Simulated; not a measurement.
A free-standing Janus 1T monolayer of BiSCl was relaxed with 4 functionals, cell and atoms free, the symmetry of the start kept (meshes: PBE 12×12×1, r2SCAN 6×6×1, PBEsol 6×6×1, LDA 6×6×1). Spin-unpolarised throughout. Whether this structure exists isn't addressed.

The LDA result:
```
CELL_PARAMETERS angstrom
3.95593 0.00000 0.00000
-1.97796 3.42594 0.00000
0.00000 0.00000 29.82202
ATOMIC_POSITIONS crystal
Bi 0.00000 0.00000 0.30522
S 0.33333 0.66667 0.35319
Cl 0.66667 0.33333 0.24696
```
The sheet repeats along a and b alone.

In-plane lattice: a = 3.956 Å, b = 3.956 Å, γ = 120.0°; thickness between the outer nuclei 3.17 Å. Bi is surrounded by 3 S at 2.70 Å and 3 Cl at 2.87 Å; S is surrounded by 3 Bi at 2.70 Å; Cl is surrounded by 3 Bi at 2.87 Å.

(1) Order the functionals by the relaxed area, smallest first.
A. PBEsol
B. PBE
C. LDA
D. r2SCAN

(2) What lattice does PBEsol give?

(3) What lattice does PBE give?

(4) Held at the r2SCAN cell, what mean stress do LDA and PBE find, and does its sign point to their own minimum?

## Answers

(1) C (4.52 Å²/atom), A (4.61 Å²/atom), D (4.71 Å²/atom), B (4.77 Å²/atom).

(2) a = 3.997 Å; the area differs by +2.1 % from LDA's. Bi has 3 S at 2.71 Å and 3 Cl at 2.89 Å; S has 3 Bi at 2.71 Å; Cl has 3 Bi at 2.89 Å.

(3) a = 4.064 Å; the area differs by +5.5 % from LDA's. Around Bi lie 3 S at 2.74 Å and 3 Cl at 2.94 Å; around S lie 3 Bi at 2.74 Å; around Cl lie 3 Bi at 2.94 Å.

(4) Yes. LDA -1.62 N/m, and its relaxed area is -4.0 % from r2SCAN's; PBE +0.69 N/m, and its relaxed area is +1.3 % from r2SCAN's. Compression counts positive, so a positive stress asks for a larger cell.

Wall times with 3 atoms in the input: LDA single point, 14 s; PBE band structure, 16 s; LDA relaxation, 24 s; PBEsol relaxation, 25 s; PBE relaxation, 59 s; r2SCAN relaxation, 65 s. They ran on 4 threads of Intel Xeon at 2.5 GHz (Skylake/Cascade Lake). Launch command: `dft run input.yaml --threads 4 --pin off --max-ram 5529MiB --backend cpu --events-out ev --progress --plain --runs-dir out`. The times give a sense of scale, and aren't a controlled comparison. The hosts were shared with other jobs. The program was a development build.
